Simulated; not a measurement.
A free-standing buckled honeycomb monolayer of AsBi was relaxed with 3 functionals in a PAW code, cell and atoms free, the symmetry of the start kept (meshes: PBE 12×12×1, r2SCAN 6×6×1, PBEsol 6×6×1). The cell comes from a prototype generator: it can be a known phase or a hypothetical one. Spin polarisation is off.

The PBE result:
```cif
data_structure
_symmetry_space_group_name_H-M 'P 1'
_symmetry_Int_Tables_number 1
_cell_length_a 3.9966
_cell_length_b 3.9966
_cell_length_c 26.7185
_cell_angle_alpha 90.000
_cell_angle_beta 90.000
_cell_angle_gamma 120.000
_cell_volume 369.59
loop_
_atom_site_label
_atom_site_type_symbol
_atom_site_fract_x
_atom_site_fract_y
_atom_site_fract_z
_atom_site_occupancy
As1 As 0.33333 0.66667 0.31643 1
Bi1 Bi 0.66667 0.33333 0.37445 1
```
The sheet repeats along a and b alone.

In-plane lattice: a = 3.997 Å, b = 3.997 Å, γ = 120.0°; thickness between the outer nuclei 1.55 Å. As has 3 Bi at 2.78 Å; Bi has 3 As at 2.78 Å.

Q: Order the functionals by the relaxed area, smallest first.
A. PBEsol
B. PBE
C. r2SCAN

A: A (6.69 Å²/atom), C (6.82 Å²/atom), B (6.92 Å²/atom).

Q: How does the cell change with PBEsol?

A: a = 3.930 Å; the area differs by -3.3 % from PBE's. As has 3 Bi at 2.75 Å; Bi has 3 As at 2.75 Å.

Q: How does the cell change with r2SCAN?

A: a = 3.969 Å; the area differs by -1.4 % from PBE's. Around As lie 3 Bi at 2.75 Å; around Bi lie 3 As at 2.75 Å.

Q: Held at the r2SCAN cell, what mean stress does PBE find, and does its sign point to its own minimum?

A: Yes. PBE +0.58 N/m, and its relaxed area is +1.4 % from r2SCAN's. Compression counts positive, so a positive stress asks for a larger cell.
